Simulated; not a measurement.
All numbers below come from DFT PBE, scalar-relativistic, plane waves, PAW. Settings: cutoff 420 eV, Γ-centred meshes spaced at most about 0.3 Å⁻¹, and about 0.25 Å⁻¹ or finer for metals (2π included), Gaussian smearing. No spin polarisation.

Temperature and zero-point effects are left out.

Two relaxed structures of Be2ZnTe3:

A.

```yaml
crystal:
  lattice:
    - [-1.95598, 1.95598, 8.24012]
    - [1.95598, -1.95598, 8.24012]
    - [1.95598, 1.95598, -8.24012]
  atoms:
    - { symbol: Be, position: [0.66891, 0.66891, 0.00000] }
    - { symbol: Be, position: [0.33109, 0.33109, 0.00000] }
    - { symbol: Zn, position: [0.00000, 0.00000, 0.00000] }
    - { symbol: Te, position: [0.82493, 0.82493, 0.00000] }
    - { symbol: Te, position: [0.50000, 0.50000, 0.00000] }
    - { symbol: Te, position: [0.17507, 0.17507, 0.00000] }
```

B.

```yaml
crystal:
  lattice:
    - [3.86969, 0.00000, 0.00000]
    - [-1.93484, 3.35125, 0.00000]
    - [0.00000, 0.00000, 9.64523]
  atoms:
    - { symbol: Be, position: [0.66667, 0.33333, 0.33359] }
    - { symbol: Be, position: [0.33333, 0.66667, 0.66641] }
    - { symbol: Zn, position: [0.00000, 0.00000, 0.00000] }
    - { symbol: Te, position: [0.33333, 0.66667, 0.18807] }
    - { symbol: Te, position: [0.00000, 0.00000, 0.50000] }
    - { symbol: Te, position: [0.66667, 0.33333, 0.81193] }
```

Question: Which would you expect to be lower, and how large is the difference?

Answer: B is lower, by 19 meV/atom. A has Be and Zn ordered on rock salt sites, space group I4/mmm (No. 139), 21.0 Å³/atom and no gap on its mesh; B has Be and Zn ordered on rock salt sites, space group P-3m1 (No. 164), 20.8 Å³/atom and no gap. Even the lower one lies +0.05 eV/atom against the reference forms of the elements (uncorrected), so neither is stable at this level. In A, Be is surrounded by 1 Te at 2.57 Å and 5 Te at 2.77–2.78 Å; Zn is surrounded by 6 Te at 2.77–2.89 Å; around Te on a site of symmetry 4mm lie 1 Be at 2.57 Å, 4 Be at 2.77 Å and 1 Zn at 2.89 Å; 1 more site not described. In B, Be has 6 Te at 2.64–2.75 Å; Zn is surrounded by 6 Te at 2.88 Å; around Te on a site of symmetry 3m lie 3 Be at 2.64 Å and 3 Zn at 2.88 Å; 1 more site not described. Both come from invented guesses.

The k mesh leaves some 4 meV/atom of noise in the energy of each metallic cell. Spin–orbit coupling, which can matter for Te, is left out. Cells relaxed within their symmetry can be saddle points.
